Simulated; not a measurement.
# GdN (rocksalt structure)

**The experiment.** The Crystallography Open Database holds a cell as deposited of cubic GdN (space group Fm-3m), temperature not stated (1963): a = 4.999 Å, 15.62 Å³/atom.

Computed with an electronic-structure code (plane waves, PAW, 420 eV cutoff): PBE+U (U_eff = 6 eV on Gd 4f), scalar-relativistic, collinear spin, Γ-centred 10×10×10 mesh, 0.05 eV Gaussian smearing. The datasets are the program's generated set soft_2.

```cif
data_structure
_symmetry_space_group_name_H-M 'Fm-3m'
_symmetry_Int_Tables_number 225
_cell_length_a 5.0022
_cell_length_b 5.0022
_cell_length_c 5.0022
_cell_angle_alpha 90.000
_cell_angle_beta 90.000
_cell_angle_gamma 90.000
_cell_volume 125.17
loop_
_atom_site_label
_atom_site_type_symbol
_atom_site_symmetry_multiplicity
_atom_site_Wyckoff_symbol
_atom_site_fract_x
_atom_site_fract_y
_atom_site_fract_z
_atom_site_occupancy
Gd1 Gd 4 b 0.50000 0.00000 0.00000 1
N1 N 4 a 0.00000 0.00000 0.00000 1
```

The start was a prototype's sites filled with these elements; the Crystallography Open Database holds the compound in this structure.

Magnetic state: ferromagnetic, site spin moments Gd 6.94; N -0.14 μB.

The cell above was scaled in volume, its shape and atoms being fixed by the lattice's symmetry. Energies are counted from the cell above.

The cell is relaxed to zero pressure at this level.

```json
{"V (Å³/atom)": "14.785", "ΔE (meV/atom)": "24.27", "P from the stress (GPa)": "9.50"}
{"V (Å³/atom)": "15.020", "ΔE (meV/atom)": "12.48", "P from the stress (GPa)": "6.63"}
{"V (Å³/atom)": "15.333", "ΔE (meV/atom)": "2.99", "P from the stress (GPa)": "3.13"}
{"V (Å³/atom)": "15.646", "ΔE (meV/atom)": "0.00", "P from the stress (GPa)": "-0.02"}
{"V (Å³/atom)": "15.959", "ΔE (meV/atom)": "2.88", "P from the stress (GPa)": "-2.86"}
{"V (Å³/atom)": "16.272", "ΔE (meV/atom)": "10.99", "P from the stress (GPa)": "-5.41"}
{"V (Å³/atom)": "16.741", "ΔE (meV/atom)": "31.90", "P from the stress (GPa)": "-8.77"}
{"V (Å³/atom)": "17.211", "ΔE (meV/atom)": "61.92", "P from the stress (GPa)": "-11.63"}
```

**Question.** Do the energies and the pressures agree? Compare −ΔE/ΔV between neighbouring points (1 meV/Å³ = 0.1602 GPa) with the mean of their pressures.

**Answer.** 
```
interval (Å³/atom)  −ΔE/ΔV (GPa)  mean P (GPa)
    14.79 to 15.02           8.0           8.1
    15.02 to 15.33           4.9           4.9
    15.33 to 15.65           1.5           1.6
    15.65 to 15.96          -1.5          -1.4
    15.96 to 16.27          -4.1          -4.1
    16.27 to 16.74          -7.1          -7.1
    16.74 to 17.21         -10.2         -10.2
```
They differ by 0.05 GPa at most.

**Question.** What do the two routes give for V0, B0 and B0′?

**Answer.** A third-order Birch–Murnaghan fit of the energies: V0 = 15.64 Å³/atom, B0 = 150 GPa, B0′ = 4.3. A polynomial of P in ln V, with B = −dP/d ln V at P = 0: V0 = 15.64 Å³/atom, B0 = 150 GPa, B0′ = 4.2.

B0·V0 = 149.5 GPa × 15.64 Å³ = 14.60 eV/atom sets the scale: near the minimum ΔE ≈ ½ B0 V0 x², with x = V/V0 − 1, and a pressure of 1.5 GPa squeezes the volume by about 1 %. At the ends of the curve: x = −5.5 % predicts 22.0 meV/atom and the run gives 24.3; x = +10.0 % predicts 73.2 meV/atom and the run gives 61.9. The curve is steeper than the parabola on the compressed side and flatter on the expanded side: the bulk modulus rises with pressure.

**Against experiment.** PBE+U gives 5.002 Å and 15.65 Å³/atom, +0.2 % in volume (+0.1 % in length) from the database's cell. Agreement this close is partly luck: the calculation is for a static lattice, the crystal has zero-point motion and thermal expansion.

Scalar-relativistic only: spin–orbit splittings of the heavy atoms' levels are missing. The run wasn't fully tested for a lower electronic state. Site moments are of spin, integrated over atomic spheres.

The equation of state describes a stiff nitride, with a bulk modulus of 150 GPa. In the ionic limit it is Gd³⁺N³⁻, held together by strong electrostatic attraction between trivalent ions and by covalent mixing of N 2p with Gd 5d. Compression meets steeply rising closed-shell repulsion while expansion works against a more slowly fading attraction, hence the asymmetry of the curve.

The Gd moment of 6.94 μB is that of a half-filled 4f shell, which is compact and takes little direct part in bonding. The small opposite moment on N suggests that the 2p states are spin-polarised through hybridisation with Gd states, rather than that nitrogen carries a local moment of its own.

The metallic state is less secure than the lattice: GdN films are commonly found to be semiconducting, and PBE probably places the Gd 5d states too low relative to N 2p, an error that a U on 4f hardly corrects. With only ferromagnetic order computed, the results give neither the exchange couplings nor the preferred magnetic order.

Timing: 8 of the runs behind this (inputs of 2 atoms) took 1.4 to 5.1 s of wall time each (median 1.5 s), on 2 threads of AMD EPYC 9R45 (Zen 5). Launch command: `dft run input.yaml --threads 2 --pin off --max-ram 3072MiB --backend cpu --events-out ev --progress --plain --runs-dir out`. The hosts were shared with other jobs. The program was a development build.
